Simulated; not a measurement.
All numbers below come from an electronic-structure code, DFT PBE, scalar-relativistic, plane waves, PAW. All cells share a 420 eV cutoff and Γ-centred k meshes spaced at most about 0.3 Å⁻¹ (about 0.25 or finer for metals, 2π included). No spin polarisation.

Each guess is relaxed in cell and atoms at zero pressure, on a coarse mesh first where it starts far from rest and then on a converged one. The steps can't lower the symmetry of the start, but it can rise. Energies are static (0 K, no zero-point motion).

Two unrelaxed guesses for CsI2:

A.

```
Cs I
1.0
     6.60035    0.00000    0.00000
    -3.30017    5.71607    0.00000
     0.00000    0.00000    4.03801
Cs I
1 2
Direct
  0.66667 0.33333 0.50000
  0.00000 0.00000 0.50000
  0.33333 0.66667 0.00000
```

B.

```
Cs I
1.0
     0.00000    5.23960    5.23960
     5.23960    0.00000    5.23960
     5.23960    5.23960    0.00000
Cs I
2 4
Direct
  0.50000 0.50000 0.50000
  0.75000 0.75000 0.75000
  0.12500 0.12500 0.12500
  0.62500 0.12500 0.12500
  0.12500 0.62500 0.12500
  0.12500 0.12500 0.62500
```

**Question.** Which guess leads to the lower structure, and by how much?

**Answer.** A ends lower, by 70 meV/atom. A: P-6m2 at 50.8 Å³/atom → P-6m2 at 45.4 Å³/atom; B: Fd-3m at 47.9 Å³/atom → Fd-3m at 49.0 Å³/atom. Counting I atoms around Cs (those within 1.25 times the shortest such distance or 1.15 times the sum of covalent radii, 1.27 where that leaves under three; a plus sign parts nearer from farther groups), the end of A has Cs 3+6 and the end of B has Cs 12. End of A. Conventional cell: a = 6.681 Å, c = 3.523 Å. Cs has 2 Cs at 3.52 Å, 3 I at 3.86 Å and 6 I at 4.24 Å; I on its first site has 2 I at 3.52 Å, 3 Cs at 3.86 Å and 6 I at 4.24 Å; I on its second site is surrounded by 2 I at 3.52 Å, 6 I at 4.24 Å and 6 Cs at 4.24 Å. End of B. Conventional cell: a = 10.556 Å. Cs has 12 I at 4.38 Å and 4 Cs at 4.57 Å; I has 6 I at 3.73 Å and 6 Cs at 4.38 Å.

Ends held by symmetry can be saddle points. Neither end is the lowest form computed: that has space group I4/mmm (No. 139) and lies 70 meV/atom below the better end. Spin–orbit coupling, which can matter for I, is left out. In P-6m2 an odd number of electrons in the primitive cell allows no gap without spin; a larger cell or a magnetic state could open one. A magnetic state wasn't ruled out in cells without spin, among them P-6m2, Fd-3m. Some types were kept out of the candidates beforehand, so the set may lack a known form.
